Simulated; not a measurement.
```yaml
crystal:
  lattice:
    - [0.0, 3.3734807169, 3.3734807169]
    - [3.3734807169, 0.0, 3.3734807169]
    - [3.3734807169, 3.3734807169, 0.0]
  atoms:
    - { symbol: Gd, position: [0.0, 0.0, 0.0], spin: 7.0 }
    - { symbol: Te, position: [0.25, 0.25, 0.25] }
basis:
  ecutwfc: 420
  ecutrho_ratio: 4
kpoints:
  mp_grid: { grid: [10, 10, 10] }
hamiltonian:
  xc: pbe
scf:
  occupations: { method: gaussian, width: 0.05 }
output:
  forces: true
  stress: true
  eigenvalues: true
  populations: true
magnetization:
  spin_polarized: true
```

**Question.** What does this input ask for?

**Answer.** It asks for a single-point calculation of GdTe with PBE (scalar-relativistic), a cutoff of 420 eV (density cutoff 4 times that), a Γ-centred 10×10×10 mesh and Gaussian smearing of 0.05 eV, with collinear spin, starting moments 7.00, 0.00 μB on the atoms in order. Forces, stress and eigenvalues are wanted, and also Löwdin populations.

**Question.** How large is the problem?

**Answer.** 34 valence electrons, 1459 plane waves at Γ, 24 symmetry operations and 47 irreducible k-points; it took 14 SCF iterations in all.

Launched as:
```sh
dft run input.yaml --threads 2 --pin off --max-ram 2662MiB --backend cpu --events-out ev --progress --plain --runs-dir out
```

**Question.** About how long does the run take on 2 threads of Arm Neoverse N1 (shared host), and how much memory does it need?

**Answer.** About 40 s, with a peak of 0.48 GiB.

This is a trial structure: such lanthanide and actinide compounds mostly take the rock-salt structure.
